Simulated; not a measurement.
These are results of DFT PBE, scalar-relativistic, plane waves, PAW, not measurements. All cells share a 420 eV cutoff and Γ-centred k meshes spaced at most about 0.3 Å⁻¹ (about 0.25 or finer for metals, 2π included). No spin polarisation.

These are static total energies at zero pressure.

Two forms of Al6NiPt5 were relaxed alike.

A.

```cif
data_structure
_symmetry_space_group_name_H-M 'P4/mmm'
_symmetry_Int_Tables_number 123
_cell_length_a 3.0630
_cell_length_b 3.0630
_cell_length_c 18.3333
_cell_angle_alpha 90.000
_cell_angle_beta 90.000
_cell_angle_gamma 90.000
_cell_volume 172.00
loop_
_atom_site_label
_atom_site_type_symbol
_atom_site_symmetry_multiplicity
_atom_site_Wyckoff_symbol
_atom_site_fract_x
_atom_site_fract_y
_atom_site_fract_z
_atom_site_occupancy
Al1 Al 2 h 0.50000 0.50000 0.75633 1
Al2 Al 2 h 0.50000 0.50000 0.92600 1
Al3 Al 2 h 0.50000 0.50000 0.41442 1
Ni1 Ni 1 a 0.00000 0.00000 0.00000 1
Pt1 Pt 2 g 0.00000 0.00000 0.67191 1
Pt2 Pt 2 g 0.00000 0.00000 0.84165 1
Pt3 Pt 1 b 0.00000 0.00000 0.50000 1
```

B.

```cif
data_structure
_symmetry_space_group_name_H-M 'P4/mmm'
_symmetry_Int_Tables_number 123
_cell_length_a 4.1711
_cell_length_b 4.1711
_cell_length_c 9.9887
_cell_angle_alpha 90.000
_cell_angle_beta 90.000
_cell_angle_gamma 90.000
_cell_volume 173.79
loop_
_atom_site_label
_atom_site_type_symbol
_atom_site_symmetry_multiplicity
_atom_site_Wyckoff_symbol
_atom_site_fract_x
_atom_site_fract_y
_atom_site_fract_z
_atom_site_occupancy
Al1 Al 2 f 0.50000 0.00000 0.00000 1
Al2 Al 4 i 0.50000 0.00000 0.34366 1
Ni1 Ni 1 b 0.00000 0.00000 0.50000 1
Pt1 Pt 2 h 0.50000 0.50000 0.15153 1
Pt2 Pt 1 d 0.50000 0.50000 0.50000 1
Pt3 Pt 2 g 0.00000 0.00000 0.19492 1
```

Question: Which form is favoured at zero pressure, and by what margin per atom?

Answer: B is lower, by 12 meV/atom. A has space group P4/mmm (No. 123), 14.3 Å³/atom and no gap on its mesh; B has space group P4/mmm (No. 123), 14.5 Å³/atom and no gap. Counting all near atoms (those within 1.25 times the shortest distance at each site; a plus sign parts nearer from farther groups; a slash parts the counts of unlike sites), A has Al 8+6/9+5, Ni 8+6, Pt 14/8+6 and B has Al 4+8/13, Ni 8+6, Pt 8+4/13/4+9. In A, around Al on its first site lie 8 Pt at 2.66–2.67 Å and 6 Al at 3.06–3.13 Å; Ni is surrounded by 8 Al at 2.56 Å, 2 Pt at 2.90 Å and 4 Ni at 3.06 Å; Pt on a site of symmetry 4mm has 8 Al at 2.66–2.68 Å and 6 Pt at 3.06–3.15 Å; 4 more sites not described. In B, Al on a site of symmetry mmm is surrounded by 4 Pt at 2.58 Å, 4 Pt at 2.85 Å and 4 Al at 2.95 Å; around Ni lie 8 Al at 2.61 Å and 6 Pt at 2.95–3.05 Å; around Pt on a site of symmetry 4mm lie 4 Al at 2.58 Å, 4 Al at 2.83 Å and 5 Pt at 2.98–3.03 Å; 3 more sites not described. Both come from invented guesses.

For metals, differences of a few meV/atom aren't resolved. Spin–orbit coupling, which can matter for Pt, is left out. Cells relaxed within their symmetry can be saddle points.
